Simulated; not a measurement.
## Strain and the gap of YP (zincblende)

YP in the zincblende structure, relaxed with r2SCAN in a plane-wave code. Space group F-43m (No. 216), cubic; conventional cell a = 6.290 Å, 31.10 Å³ an atom. Y has 4 P at 2.72 Å; P has 4 Y at 2.72 Å.

The axes x, y and z are those of this cell:
```
CELL_PARAMETERS angstrom
0.00000 3.14490 3.14490
3.14490 0.00000 3.14490
3.14490 3.14490 0.00000
ATOMIC_POSITIONS crystal
Y 0.00000 0.00000 0.00000
P 0.25000 0.25000 0.25000
```

Unstrained: PBE gives a direct gap of 1.642 eV at X. The r2SCAN gap is direct at X: 1.939 eV. HSE06 gives a direct gap of 2.373 eV at X. Meshes: PBE 8×8×8, r2SCAN 8×8×8, HSE06 6×6×6. Strains are changes of length per length. After each strain the atoms were relaxed again with r2SCAN within the symmetry that the strain leaves, so tilts or polar shifts that break it weren't tested; points keep the names that they have in the unstrained zone. The cell comes from a prototype generator: it can be a known phase or a hypothetical one. Spin polarisation is off.

Changes of the least gap in eV (an overlap counts as a negative gap):
```csv
strain,volume change (%),space group,PBE,r2SCAN,HSE06,"energy rise, r2SCAN (meV/atom)"
"epitaxial -3.88 % in the plane normal to [111], free normal strain +4.26 %",-3.7,R3m,-0.153,-0.159,-0.183,21.4
uniaxial -4.81 % along [111],-4.8,R3m,-0.102,-0.106,-0.124,17.0
isotropic +4.36 % on every length,+13.7,F-43m,+0.095,+0.088,+0.094,87.6
```

Epitaxial -3.88 % in the plane normal to [111], free normal strain +4.26 %. HSE06: the gap goes from 2.373 to 2.190 eV (-0.183 eV). Stress change with r2SCAN, compression positive: xx +1.98, yy +1.98, zz +1.98, xy -0.98, xz -0.98, yz -0.98 GPa.

Uniaxial -4.81 % along [111], other directions held. HSE06: the gap goes from 2.373 to 2.249 eV (-0.124 eV). Stress change with r2SCAN, compression positive: xx +3.00, yy +3.00, zz +3.00, xy +0.29, xz +0.29, yz +0.29 GPa.

Isotropic +4.36 % on every length. HSE06: the gap goes from 2.373 to 2.467 eV (+0.094 eV). Stress change with r2SCAN, compression positive: xx -5.93, yy -5.93, zz -5.93 GPa. For HSE06, dE_g/d ln V = 0.7 eV over this step.

The meshes of the hybrids are coarse, so their gaps aren't converged to the digits shown.

Wall times with 2 atoms in the input: PBE single point (4 runs), 0.59 to 2 s each; r2SCAN single point (4 runs), 1.3 to 4.5 s each; HSE06 single point (4 runs), 21 to 78 s each. They ran on 4 threads of Intel Xeon at 2.5 GHz (Skylake/Cascade Lake), where recorded. Launch command of the longest: `dft run input.yaml --threads 4 --pin off --max-ram 4608MiB --backend cpu --events-out ev --progress --plain --runs-dir out`. This isn't a like-for-like benchmark. Some hosts were shared, and the program was a development build.
